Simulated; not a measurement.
Level of theory: DFT PBE, scalar-relativistic, plane waves, PAW. All cells share a 420 eV cutoff and Γ-centred k meshes spaced at most about 0.3 Å⁻¹ (about 0.25 or finer for metals, 2π included). No spin polarisation.

These are static total energies at zero pressure.

Compare these two cells of Ge2Sb3O, each relaxed at this level.

A.

```xyz
6
Lattice="3.3651 0.0000 0.0000 0.0000 3.3651 0.0000 0.0000 0.0000 10.9748" Properties=species:S:1:pos:R:3 pbc="T T T"
Ge    0.0000    0.0000    3.4807
Ge    0.0000    0.0000    7.4941
Sb    1.6826    1.6826    1.4489
Sb    1.6826    1.6826    5.4874
Sb    1.6826    1.6826    9.5260
O     0.0000    0.0000    0.0000
```

B.

```xyz
6
Lattice="-2.7567 2.7567 4.9439 2.7567 -2.7567 4.9439 2.7567 2.7567 -4.9439" Properties=species:S:1:pos:R:3 pbc="T T T"
Ge    0.0000    0.0000    1.7822
Ge    0.0000    0.0000    8.1056
Sb    0.0000    2.7567    2.4719
Sb    2.7567    0.0000    2.4719
Sb    0.0000    0.0000    4.9439
O     0.0000    0.0000    0.0000
```

Question: Which is lower in energy, and by how much?

Answer: B is lower, by 179 meV/atom. A has space group P4/mmm (No. 123), 20.7 Å³/atom and no gap on its mesh; B has space group I4/mmm (No. 139), 25.0 Å³/atom and no gap. Counting Ge or Sb atoms around O (for each partner element, those within 1.25 times its shortest distance or 1.15 times the sum of covalent radii, where it is the nearest in units of that sum or under 1.3; the shortest distance is added where it exceeds 1.18 times the sum of covalent radii), A has O 8 from 2.8 Å and B has O 2. A holds Sb–Sb pairs (shortest 2.90 Å); in B the shortest Sb–Sb distance is 3.70 Å. The lower one is the more open, so pressure narrows the difference. Even the lower one lies +0.03 eV/atom against the reference forms of the elements (uncorrected), a margin that errors in the energy of the gaseous reference can exceed. Both come from invented guesses.

Spin–orbit coupling, which can matter for Sb, is left out. Cells relaxed within their symmetry can be saddle points.
